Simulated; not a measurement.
# What a trial cell of GaIr relaxes into

Level of theory: DFT PBE, scalar-relativistic, plane waves, PAW. Cutoff 420 eV, Γ-centred k mesh, Gaussian smearing, no spin polarisation in the final step.

The start puts GaIr on the rock salt structure type (Fm-3m, No. 225), with Ga in place of Na, Ir in place of Cl, at a guessed volume.

```
CELL_PARAMETERS angstrom
0.00000 2.39121 2.39121
2.39121 0.00000 2.39121
2.39121 2.39121 0.00000
ATOMIC_POSITIONS crystal
Ga 0.00000 0.00000 0.00000
Ir 0.50000 0.50000 0.50000
```

Cell and atoms relax at zero pressure; the relaxation can't lower the symmetry of the start. After a coarse first stage the cell is made exact in the group found at 0.06 Å.

Formation energies are uncorrected and refer to the elements' standard structures at the same level.

**Question.** Describe the relaxed structure.

**Answer.** It keeps Fm-3m (No. 225). The result has the rock salt structure. Conventional cell: a = 5.074 Å. Ga is coordinated by 6 Ir at 2.54 Å; around Ir lie 6 Ga at 2.54 Å.

```cif
data_structure
_symmetry_space_group_name_H-M 'Fm-3m'
_symmetry_Int_Tables_number 225
_cell_length_a 5.0738
_cell_length_b 5.0738
_cell_length_c 5.0738
_cell_angle_alpha 90.000
_cell_angle_beta 90.000
_cell_angle_gamma 90.000
_cell_volume 130.61
loop_
_atom_site_label
_atom_site_type_symbol
_atom_site_symmetry_multiplicity
_atom_site_Wyckoff_symbol
_atom_site_fract_x
_atom_site_fract_y
_atom_site_fract_z
_atom_site_occupancy
Ga1 Ga 4 a 0.00000 0.00000 0.00000 1
Ir1 Ir 4 b 0.50000 0.00000 0.00000 1
```

**Question.** What are its volume, energy, density and gap?

**Answer.** The volume per atom is 16.33 Å³. The density is 13.32 g/cm³. The energy over the elements is 0.19 eV/atom and the gap on the 18×18×18 mesh is 0 eV (a metal).

The final run used a 18×18×18 mesh on its 2-atom cell and 0.10 eV smearing. For metals, differences of a few meV/atom aren't resolved. Spin–orbit coupling is left out. Symmetry constrained the relaxation, so the result can be a saddle point.

Cost: 3 runs of about 0.46 core-minutes in all, on Arm Neoverse V1 (shared hosts).